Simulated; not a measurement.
# (001) slabs of rocksalt PbSe: levels below vacuum by thickness and ending

Calculated with an electronic-structure code (density functional theory, PAW, plane waves); no spin–orbit coupling unless a column names it. Both faces alike, 1×1 cell, over 10 Å of vacuum, atoms relaxed with PBEsol at the bulk lattice; levels by HSE06 on a 4×4×1 mesh. Either level can be a surface state, most often on bare faces.

| ending | thickness as cut (Å) | top filled level below vacuum (eV) | lowest empty level below vacuum (eV) | gap (eV) | PBEsol gap (eV) |
| --- | --- | --- | --- | --- | --- |
| bare | 9.2 | 4.77 | 3.19 | 1.58 | 1.10 |
| bare | 21.4 | 4.63 | 3.54 | 1.09 | 0.64 |
| bare | 27.4 | 4.60 | 3.63 | 0.97 | 0.52 |

Q: Estimate the row for the slab of 15.2 Å, ending bare.

A: The run gave: ending bare; thickness as cut (Å) 15.2; top filled level below vacuum (eV) 4.70; lowest empty level below vacuum (eV) 3.43; gap (eV) 1.27; PBEsol gap (eV) 0.81.

Cost: 9 timed runs behind this (inputs of 8 to 20 atoms) needed 2.9 to 29 s of wall time each (median 7.8 s), on one NVIDIA GB200 GPU, with 8 threads of Arm Neoverse V2. The hosts were shared, and the program was a development build.
